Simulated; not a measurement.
This is a single-point calculation with a PAW code on LaN in the zincblende structure; the level of theory is r2SCAN. The cell was relaxed with r2SCAN and then strained (epitaxial -0.65 % in the xy plane, free normal strain +1.05 %), with the atoms relaxed again with r2SCAN; k points keep the names of the unstrained zone.

Input file:
```yaml
crystal:
  lattice:
    - [0.0, 2.7841689622, 2.8318201715]
    - [2.7841689622, 0.0, 2.8318201715]
    - [2.7841689622, 2.7841689622, 0.0]
  atoms:
    - { symbol: La, position: [0.0, 0.0, 0.0] }
    - { symbol: "N", position: [0.25, 0.25, 0.25] }
kpoints:
  mp_grid: { grid: [8, 8, 8] }
  band_path:
    path:
      - [0.0, 0.0, 0.0]
      - [-0.5, -0.5, 0.0]
      - [-0.375, -0.375, 0.25]
      - [-0.375, 0.0, 0.375]
      - [0.0, 0.0, 0.5]
      - [-0.5, -0.25, 0.25]
    npoints: 1
hamiltonian:
  xc: r2scan
scf:
  occupations: { method: fixed }
  n_extra_bands: 4
output:
  forces: true
  stress: true
  eigenvalues: true
```

Main lines of the log:
```
Pseudopotential: La, paw, valence charge 11, recommended cutoff 500 eV (meta_gga)
Pseudopotential: N, paw, valence charge 5, recommended cutoff 500 eV (meta_gga)
Functional definition: r2SCAN
Crystal: 2 atoms, lattice volume = 43.902 Å³
Basis set: ecut = 500 eV, 1107 PW (Γ)
Bands: 12, of which v1, the nominal top of the filled ones, is band 8 counted from 1 (7 counted from 0)
Symmetry: 8 space group operations
Space group: I-4m2 (ITA 119)
k-points: 59 of 512 (time reversal used)
preconditioner: auto → none  [insulator: Δε(μ)=1.705 eV  ℏωp=21.0 eV]
SCF 1 converged in 7 iterations: F = -6652.364643 eV  dr2 = 7.82e-9
Free energy (F): -6652.364643 eV
Fermi energy:    9.176747 eV
--- Forces (eV/Å), atoms counted from 1 ---
  atom   1  La      0.00000      0.00000      0.00000
  atom   2  N       0.00000      0.00000      0.00000
--- Stress (GPa, compression-positive) ---
        0.326631       0.000000       0.000000
        0.000000       0.326631       0.000000
        0.000000       0.000000      -0.000049
  P = ⅓ Tr σ = 0.2177 GPa (2.177 kbar)
```

bands.tsv, columns around the gap (it counts bands from 0):
```tsv
# k_distance	band_3	band_4	band_5	band_6	band_7	band_8	band_9	band_10	band_11
# fermi_ev = 9.176747
# [0, 0, 0] at k_distance = 0.000000
# [-0.5, -0.5, 0] at k_distance = 1.109390
# [-0.375, -0.375, 0.25] at k_distance = 1.508331
# [-0.375, 0, 0.375] at k_distance = 2.197394
# [0, 0, 0.5] at k_distance = 2.886457
# [-0.5, -0.25, 0.25] at k_distance = 3.677656
# levels_relative_to = fermi_ev
0.000	-14.772	-12.407	-2.077	-2.052	-2.052	1.495	4.245	4.297	4.297
1.109	-15.218	-10.673	-2.565	-0.022	-0.022	2.451	3.663	4.458	4.639
1.508	-15.128	-10.582	-1.939	-0.478	-0.306	2.334	3.854	4.331	4.542
2.197	-15.154	-10.627	-1.963	-0.484	-0.309	2.363	3.906	4.303	4.546
2.886	-14.941	-11.142	-1.471	-1.423	-0.602	2.867	4.146	4.190	4.202
3.678	-15.264	-10.509	-1.358	-1.194	-0.225	2.577	3.680	4.380	4.464
```
In order the rows are Γ, X, U, K, L, W.

With r2SCAN the valence top lies at X (0, -1/2, -1/2) and the conduction bottom at Γ, 1.50 eV higher; the smallest vertical gap, at X, is 2.47 eV. The gap is the least over the mesh and the extra points. The mean pressure at these positions is +0.22 GPa, compression counted positive.

Values at 0 K without nuclear motion; spin polarisation is off, and the phase may be a hypothetical one.

The runs are scalar-relativistic, without spin-orbit coupling.

The r2SCAN single point behind this (2 atoms in its input) took 5.2 s of wall time on 4 threads (processor not recorded). The program was a development build.
